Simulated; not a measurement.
MgTe: modes against the lattice constant

The calculation used DFT PBEsol, scalar-relativistic, plane waves, PAW. Settings: 420 eV plane-wave cutoff, Γ-centred 12×12×12 mesh, Fermi-Dirac smearing of 0.15 eV. No spin polarisation. Phonons by linear response, acoustic sum rule imposed.

The cell is fixed (symmetry leaves no force on the atoms) and stands under 1.4 GPa:
```xyz
2
Lattice="3.6353 0.0000 0.0000 0.0000 3.6353 0.0000 0.0000 0.0000 3.6353" Properties=species:S:1:pos:R:3 pbc="T T T"
Mg    0.0000    0.0000    0.0000
Te    1.8176    1.8176    1.8176
```

The cell is the ideal cubic caesium chloride prototype; this isn't the usual structure of the compound. In a metal, frequencies and elastic constants depend on the k mesh and the smearing, soft modes and shear constants most.

Q: How do the optical zone-centre modes (counted from the lowest optical one, degenerate ones once; i marks imaginary ones) of this metal change over a = 3.635 and 3.687 Å?

A:
```csv
a (Å),3.635,3.687
pressure (GPa),1.4,-0.6
mode 1 (cm⁻¹),100,73
```

Cost: 2 runs of about 2.7 core-minutes in all, on Arm Neoverse N1 (shared hosts).